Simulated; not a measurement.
Computed with DFT PBE, scalar-relativistic, plane waves, PAW. All cells share a 420 eV cutoff and Γ-centred k meshes spaced at most about 0.3 Å⁻¹ (about 0.25 or finer for metals, 2π included). No spin polarisation in the final relaxations.

Each of these unrelaxed guesses is relaxed in cell and atoms within its symmetry. A guess keeps its type if space group and coordination stay and the shape of the cell changes little (axis ratios within about 15 %, angles within 6°); the volume may change.

1. MgCd2S3

```
Mg Cd S
1.0
     4.00055    0.00000    0.00000
    -2.00027    3.46458    0.00000
     0.00000    0.00000    9.79931
Mg Cd S
1 2 3
Direct
  0.66667 0.33333 0.33333
  0.00000 0.00000 0.00000
  0.33333 0.66667 0.66667
  0.33333 0.66667 0.91667
  0.66667 0.33333 0.58333
  0.00000 0.00000 0.25000
```

2. Hf2TaN2

```
Hf Ta N
1.0
     2.10102    1.21302    5.18026
    -2.10102    1.21302    5.18026
     0.00000   -2.42605    5.18026
Hf Ta N
2 1 2
Direct
  0.58513 0.58513 0.58513
  0.41487 0.41487 0.41487
  0.00000 0.00000 0.00000
  0.70234 0.70234 0.70234
  0.29766 0.29766 0.29766
```

3. ZnCd2Te3

```
Zn Cd Te
1.0
    -2.14017    2.14017    9.07999
     2.14017   -2.14017    9.07999
     2.14017    2.14017   -9.07999
Zn Cd Te
1 2 3
Direct
  0.00000 0.00000 0.00000
  0.66667 0.66667 0.00000
  0.33333 0.33333 0.00000
  0.83333 0.83333 0.00000
  0.50000 0.50000 0.00000
  0.16667 0.16667 0.00000
```

Question: Which guesses survive the relaxation?

Answer: Guesses 1 and 3 keep their type.

| guess | kept | start group | end group | V start (Å³/atom) | V end | b/a and c/a, end over start | nearest neighbours start | nearest neighbours end |
| --- | --- | --- | --- | --- | --- | --- | --- | --- |
| 1 | yes | P3m1 | P3m1 | 22.6 | 25.0 | 1.00, 1.00 | Cd 4, Mg 4, S 4 | Cd 4, Mg 4, S 4 |
| 2 | no | R-3m | R-3m | 15.8 | 14.0 | 1.00, 2.14 | Hf 1, N 1, Ta 12 | Hf 3, N 6, Ta 6 |
| 3 | yes | I4/mmm | I4/mmm | 27.7 | 27.3 | 1.00, 1.00 | Cd 6, Te 6, Zn 6 | Cd 6, Te 6, Zn 6 |

Neighbours count within 15 % of an atom's shortest distance; end groups are read at 0.02 Å (0.05 Å in metals).

These runs have no spin–orbit coupling, which can matter for Hf, Ta and Te. Cells relaxed within their symmetry can be saddle points.

Cost: 3 of the runs behind this (PBE cell relaxation; inputs of 5 to 6 atoms) needed 2.3 to 19 min of wall time each, on one thread of Intel Xeon Platinum 8259CL (Skylake/Cascade Lake) or Intel Xeon at 2.5 GHz (Skylake/Cascade Lake). Launch command: `dft run input.yaml --threads 1 --pin off --max-ram 2560MiB --backend cpu --events-out ev --progress --plain --runs-dir out`. The hosts were shared, so the times are rough. The program was a development build.
